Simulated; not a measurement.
Zincblende SnSe, relaxed with r2SCAN, was run in a PAW code under altered settings. All numbers are computed, without spin polarisation but where a row says otherwise.

```
CELL_PARAMETERS angstrom
0.00000 3.36398 3.36398
3.36398 0.00000 3.36398
3.36398 3.36398 0.00000
ATOMIC_POSITIONS crystal
Sn 0.00000 0.00000 0.00000
Se 0.25000 0.25000 0.25000
```

The base run's other keys:
```yaml
kpoints:
  mp_grid: { grid: [4, 4, 4] }
hamiltonian:
  xc: hse06
scf:
  occupations: { method: fermi_dirac, width: 0.02 }
  n_extra_bands: 4
```

It takes 18 iterations with 1459 plane waves at 420 eV and 8 k points, and leaves a mean stress of +0.12 GPa. The gap over this mesh is 0.304 eV.

Outcomes, with energy and stress as changes against the base:

| setting | outcome | ΔF (meV/atom) | Δ mean stress (GPa) | gap on the mesh (eV) | iterations |
| --- | --- | --- | --- | --- | --- |
| hamiltonian.xc: hiss | refused | – | – | – | – |
| PBE hybrid, exx coeff 0.3, omega 0.1 1/Å | converged | – | -0.1 | 0.673 | 25 |
| PBE hybrid, exx coeff 1.5, unscreened | refused | – | – | – | – |
| PBE hybrid, exx coeff 0.05, omega 0.3 1/Å | converged | – | +0.1 | 0.030 | 17 |
| basis.ecutwfc: 600 | converged | -1.0 | 0.0 | 0.304 | 18 |
| scf.occupations: methfessel_paxton 0.05 | converged | 0.0 | 0.0 | 0.304 | 18 |

A dash marks a value that wasn't obtained or can't be compared. Stress is positive in compression.

- hamiltonian.xc: hiss. It is rejected at once. Error: inconsistent input (scf.exx.singularity, hamiltonian.xc): left to auto with a screened hybrid — auto would keep the own limit of the kernel of several ranges that all end (none), and with it the interaction's periodic images, which move energies and levels by what the mesh and the cell leave; type `singularity […]
- PBE hybrid, exx coeff 0.3, omega 0.1 1/Å. That is 30 % exact exchange, screened with ω = 0.1 1/Å, against HSE06's 25 % screened at 0.208 1/Å. The mean stress moves by -0.1 GPa and the gap on the mesh by +0.369 eV (to 0.673). Totals of different functionals aren't comparable. The program warns that on this mesh the truncation of the exchange isn't bounded, so part of the change can be an error of the mesh.
- PBE hybrid, exx coeff 1.5, unscreened. It is rejected at once. Error: invalid value for `hamiltonian.xc.exx.coeff`: must be finite and in (0, 1]; got 1.5
- PBE hybrid, exx coeff 0.05, omega 0.3 1/Å. That is 5 % exact exchange, screened with ω = 0.3 1/Å, against HSE06's 25 % screened at 0.208 1/Å. The mean stress moves by +0.1 GPa and the gap on the mesh by -0.274 eV (to 0.030). Totals of different functionals aren't comparable.

Within 1 meV an atom, 0.1 GPa and 0.005 eV of the base stay: basis.ecutwfc: 600; scf.occupations: methfessel_paxton 0.05.

No spin-orbit coupling is included; it can move band edges with weight on the heavy atoms by tenths of an eV.

The stress of a hybrid is loosely converged in these runs.

The meshes of the hybrids are coarse, so their gaps aren't converged to the digits shown.
